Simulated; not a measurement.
Theory: DFT PBE, scalar-relativistic, plane waves, PAW. All cells share a 420 eV cutoff and Γ-centred k meshes spaced at most about 0.3 Å⁻¹ (about 0.25 or finer for metals, 2π included). No spin polarisation.

These are static total energies at zero pressure.

Compare these two cells of GaS₅, each relaxed at this level.

A.

Space group I4/m (No. 87). a = 6.276 Å, b = 6.276 Å, c = 6.765 Å, α = 90.00°, β = 90.00°, γ = 90.00°
```tsv
atom	site	symmetry	x	y	z
Ga	2a	4/m..	0.0000	0.0000	0.0000
S	8h	m..	0.3777	0.1107	0.5000
S	2b	4/m..	0.0000	0.0000	0.5000
```

B.

Space group P4/mmm (No. 123). a = 4.961 Å, b = 4.961 Å, c = 4.875 Å, α = 90.00°, β = 90.00°, γ = 90.00°
```csv
atom,site,symmetry,x,y,z
Ga,1a,4/mmm,0.0000,0.0000,0.0000
S,2e,mmm.,0.0000,0.5000,0.5000
S,2f,mmm.,0.0000,0.5000,0.0000
S,1b,4/mmm,0.0000,0.0000,0.5000
```

Question: Which is lower in energy, and by how much?

Answer: B is lower, by 73 meV/atom. A has space group I4/m (No. 87), 22.2 Å³/atom and no gap on its mesh; B has space group P4/mmm (No. 123), 20.0 Å³/atom and no gap. Counting S atoms around Ga (those within 1.25 times the shortest such distance or 1.15 times the sum of covalent radii, 1.27 where that leaves under three), A has Ga 4 and B has Ga 6. A holds S–S pairs (shortest 2.07 Å); in B the shortest S–S distance is 2.44 Å, near bonding range too. Even the lower one lies +0.21 eV/atom against the reference forms of the elements (uncorrected), so neither is stable at this level. In A, Ga has 4 S at 2.56 Å; around S on a site of symmetry m lie 1 S at 2.07 Å, 1 S at 2.47 Å and 1 Ga at 2.56 Å; S on a site of symmetry 4/m has 4 S at 2.47 Å. In B, Ga is surrounded by 6 S at 2.44–2.48 Å; S on a site of symmetry mmm is surrounded by 4 S at 2.44–2.48 Å; S on a second site of symmetry mmm is surrounded by 2 S at 2.44 Å and 2 Ga at 2.48 Å; 1 more site not described. Both come from invented guesses.

Weakly bound directions are ill-defined at this level, which has no dispersion term (I4/m), and this can change margins and order among such cells. In I4/m, P4/mmm an odd number of electrons in the primitive cell allows no gap without spin; a larger cell or a magnetic state could open one. Cells relaxed within their symmetry can be saddle points.
